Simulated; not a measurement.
# Structure search for CaLa2Cd3

All numbers below come from an electronic-structure code, DFT PBE, scalar-relativistic, plane waves, PAW. All cells share a 420 eV cutoff and Γ-centred k meshes spaced at most about 0.3 Å⁻¹ (about 0.25 or finer for metals, 2π included). No spin polarisation.

Formation energies are uncorrected and refer to the elements' standard structures at the same level.

All energies are static (0 K, no zero-point motion). Larger cells and other orderings weren't all tried, so the list isn't exhaustive.

Invented guesses were relaxed alike, and ends that match in structure were merged. ΔE counts from the first row. Coordination counts all near atoms (those within 1.25 times the shortest distance at each site; a plus sign parts nearer from farther groups). The ends were matched against large subsets of the Crystallography Open Database and the Materials Project, so a missing match doesn't prove that a structure is unreported.

```tsv
#	reached from	type and space group	atoms	Å³/atom	coordination	ΔE (meV/atom)	gap on mesh (eV)	in databases
1	Ca2GePd3 type (R-3m)	R-3m (No. 166)	6	29.4	Ca 6+6, La 16, Cd 6+6	0	0.00	no match
2	random cell	P6/mmm (No. 191)	6	33.9	Ca 6, La 6+3, Cd 10	132	0.00	no match
3	CeCo3B2 type (P6/mmm)	P6/mmm (No. 191)	6	34.3	Ca 6+12, La 6+6, Cd 8	204	0.00	no match
```

The lowest: Space group R-3m (No. 166), trigonal, a = 6.328 Å, c = 15.256 Å. Around Ca lie 6 Cd at 3.13 Å and 6 La at 3.72 Å; La is surrounded by 1 La at 3.64 Å, 9 Cd at 3.65–3.74 Å, 3 Ca at 3.72 Å and 3 La at 3.93 Å; Cd is surrounded by 2 Ca at 3.13 Å, 4 Cd at 3.16 Å and 6 La at 3.65–3.74 Å. Its energy over the elements is −0.23 eV/atom. Whether it is stable depends on the other phases of the system, which aren't compared here. An observed structure of this formula, if there is one, may be missing.

```cif
data_structure
_symmetry_space_group_name_H-M 'P 1'
_symmetry_Int_Tables_number 1
_cell_length_a 6.2614
_cell_length_b 6.2614
_cell_length_c 6.2614
_cell_angle_alpha 60.701
_cell_angle_beta 60.701
_cell_angle_gamma 60.701
_cell_volume 176.33
loop_
_atom_site_label
_atom_site_type_symbol
_atom_site_fract_x
_atom_site_fract_y
_atom_site_fract_z
_atom_site_occupancy
Ca1 Ca 0.50000 0.50000 0.50000 1
La1 La 0.88062 0.88062 0.88062 1
La2 La 0.11938 0.11938 0.11938 1
Cd1 Cd 0.50000 0.50000 0.00000 1
Cd2 Cd 0.00000 0.50000 0.50000 1
Cd3 Cd 0.50000 0.00000 0.50000 1
```

The second: Space group P6/mmm (No. 191), hexagonal, a = 6.532 Å, c = 5.509 Å. Ca has 6 Cd at 3.27 Å; around La lie 6 Cd at 3.34 Å and 3 La at 3.77 Å; Cd has 2 Ca at 3.27 Å, 4 Cd at 3.27 Å and 4 La at 3.34 Å. Counting all near atoms, the first has Ca 6+6, La 16, Cd 6+6 and the second has Ca 6, La 6+3, Cd 10. Cells relaxed within their symmetry can be saddle points.

```yaml
crystal:
  lattice:
    - [6.53184, 0.00000, 0.00000]
    - [-3.26592, 5.65674, 0.00000]
    - [0.00000, 0.00000, 5.50884]
  atoms:
    - { symbol: Ca, position: [0.00000, 0.00000, 0.50000] }
    - { symbol: La, position: [0.33333, 0.66667, 0.00000] }
    - { symbol: La, position: [0.66667, 0.33333, 0.00000] }
    - { symbol: Cd, position: [0.50000, 0.00000, 0.50000] }
    - { symbol: Cd, position: [0.00000, 0.50000, 0.50000] }
    - { symbol: Cd, position: [0.50000, 0.50000, 0.50000] }
```

Some candidate types were left out of the draw beforehand, so a known form may be missing.
